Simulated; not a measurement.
These are results of DFT PBE, scalar-relativistic, plane waves, PAW, not measurements. All cells share a 420 eV cutoff and Γ-centred k meshes spaced at most about 0.3 Å⁻¹ (about 0.25 or finer for metals, 2π included). Spin is collinear in cells that carry moments; the others ran without spin or lost their moments.

Temperature and zero-point effects are left out.

Question: Order these relaxed structures of Ga5N by energy, lowest first, with the energy over the lowest of them.
A.
(no moments)
```
CELL_PARAMETERS angstrom
0.00000 4.13768 4.13768
4.13768 0.00000 4.13768
4.13768 4.13768 0.00000
ATOMIC_POSITIONS crystal
Ga 0.91103 0.36299 0.36299
Ga 0.36299 0.91103 0.36299
Ga 0.36299 0.36299 0.91103
Ga 0.36299 0.36299 0.36299
Ga 0.00000 0.00000 0.00000
N 0.50000 0.50000 0.50000
```

B.
(no moments)
```
CELL_PARAMETERS angstrom
3.04959 0.00000 0.00000
-1.52480 2.64102 0.00000
0.00000 0.00000 12.26175
ATOMIC_POSITIONS crystal
Ga 0.00000 0.00000 0.89370
Ga 0.66667 0.33333 0.69964
Ga 0.00000 0.00000 0.50000
Ga 0.66667 0.33333 0.30036
Ga 0.00000 0.00000 0.10630
N 0.66667 0.33333 0.00000
```

C.
(parallel moments up to 1.5 μB)
```
CELL_PARAMETERS angstrom
5.07997 0.00000 0.00000
-2.53998 4.39938 0.00000
0.00000 0.00000 5.26783
ATOMIC_POSITIONS crystal
Ga 0.33333 0.66667 0.00000
Ga 0.66667 0.33333 0.00000
Ga 0.50000 0.00000 0.50000
Ga 0.50000 0.50000 0.50000
Ga 0.00000 0.50000 0.50000
N 0.00000 0.00000 0.00000
```

D.
(parallel moments up to 1.6 μB)
```
CELL_PARAMETERS angstrom
0.00000 3.81880 3.81880
3.81880 0.00000 3.81880
3.81880 3.81880 0.00000
ATOMIC_POSITIONS crystal
Ga 0.25000 0.25000 0.25000
Ga 0.62539 0.62539 0.62539
Ga 0.12383 0.62539 0.62539
Ga 0.62539 0.62539 0.12383
Ga 0.62539 0.12383 0.62539
N 0.00000 0.00000 0.00000
```

Answer: B (0 meV/atom), A (180 meV/atom), D (673 meV/atom), C (711 meV/atom). Forms: B P-6m2; A F-43m; D F-43m; C P6/mmm. Counting Ga atoms around N (those within 1.25 times the shortest such distance or 1.15 times the sum of covalent radii, 1.27 where that leaves under three; a plus sign parts nearer from farther groups; the shortest distance is added where it exceeds 1.18 times the sum of covalent radii): B has N 6; A has N 4; D has N 16 from 3.2 Å; C has N 6+12 from 2.9 Å. All come from invented guesses. Even the lowest of the cells shown lies +0.17 eV/atom against the elements.

Another magnetic order may lie lower. Cells relaxed within their symmetry can be saddle points. Some structure types and database cells were kept out of the candidates from the start, so a known form may be missing.
